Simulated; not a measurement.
Computed with DFT PBE, scalar-relativistic, plane waves, PAW. All cells share a 420 eV cutoff and Γ-centred k meshes spaced about 0.3 Å⁻¹ or finer (0.25 for metals, 2π included). No spin polarisation in the final relaxations.

These are static total energies at zero pressure. All come from trial cells, and lower structures may exist.

Question: Order these relaxed structures of ZrNbTe3 by energy, lowest first, with the energy over the lowest of them.
A.

```xyz
10
Lattice="7.2155 0.0000 0.0000 0.0000 3.7580 0.0000 -2.6458 0.0000 9.7030" Properties=species:S:1:pos:R:3 pbc="T T T"
Zr    4.2660    0.9395    4.8590
Zr    0.3036    2.8185    4.8440
Nb    4.0550    0.9395    1.2126
Nb    0.5147    2.8185    8.4904
Te    1.5704    0.9395    0.0901
Te    2.9992    2.8185    9.6129
Te    2.8210    2.8185    3.1013
Te    1.7486    0.9395    6.6017
Te   -0.7955    0.9395    2.9469
Te    5.3651    2.8185    6.7561
```

B.

```xyz
5
Lattice="3.7561 0.0000 0.0000 -1.8781 3.2529 0.0000 0.0000 0.0000 11.0823" Properties=species:S:1:pos:R:3 pbc="T T T"
Zr    0.0000    0.0000    5.8308
Nb    1.8781    1.0843    1.8878
Te    0.0000    2.1686    3.7280
Te    1.8781    1.0843    7.6960
Te    0.0000    2.1686    0.0852
```

C.

```xyz
10
Lattice="6.7316 0.0000 0.0000 0.0000 3.8493 0.0000 -2.6744 0.0000 10.2908" Properties=species:S:1:pos:R:3 pbc="T T T"
Zr    3.2809    0.9623    1.5717
Zr    0.7763    2.8870    8.7191
Nb    4.1558    0.9623    5.0013
Nb   -0.0986    2.8870    5.2895
Te   -0.9499    0.9623    7.2469
Te    5.0071    2.8870    3.0439
Te    1.4600    2.8870    0.4785
Te    2.5972    0.9623    9.8123
Te    2.6079    2.8870    6.4687
Te    1.4493    0.9623    3.8221
```

Answer: A (0 meV/atom), C (27 meV/atom), B (157 meV/atom). Forms: A P2_1/m; C P2_1/m; B P3m1. Counting Te atoms around Nb and Zr (those within 1.25 times the shortest such distance or 1.15 times the sum of covalent radii, 1.27 where that leaves under three): A has Zr 6, Nb 6; C has Zr 6, Nb 6; B has Zr 6, Nb 6.

Weakly bound directions are ill-defined at this level, which has no dispersion term (P3m1), and this can change margins and order among such cells. Spin–orbit coupling, which can matter for Te, is left out. Cells relaxed within their symmetry can be saddle points. Some candidate types were left out of the draw beforehand, so a known form may be missing.

Run times: 6 of the runs behind this (PBE cell relaxation; inputs of 5 to 10 atoms) took 15 s to 4 min of wall time each (median 84 s), on one thread of Intel Xeon 6975P-C (Granite Rapids). Launch command: `dft run input.yaml --threads 1 --pin off --max-ram 2560MiB --backend cpu --events-out ev --progress --plain --runs-dir out`. The hosts were shared, and the program was a development build.
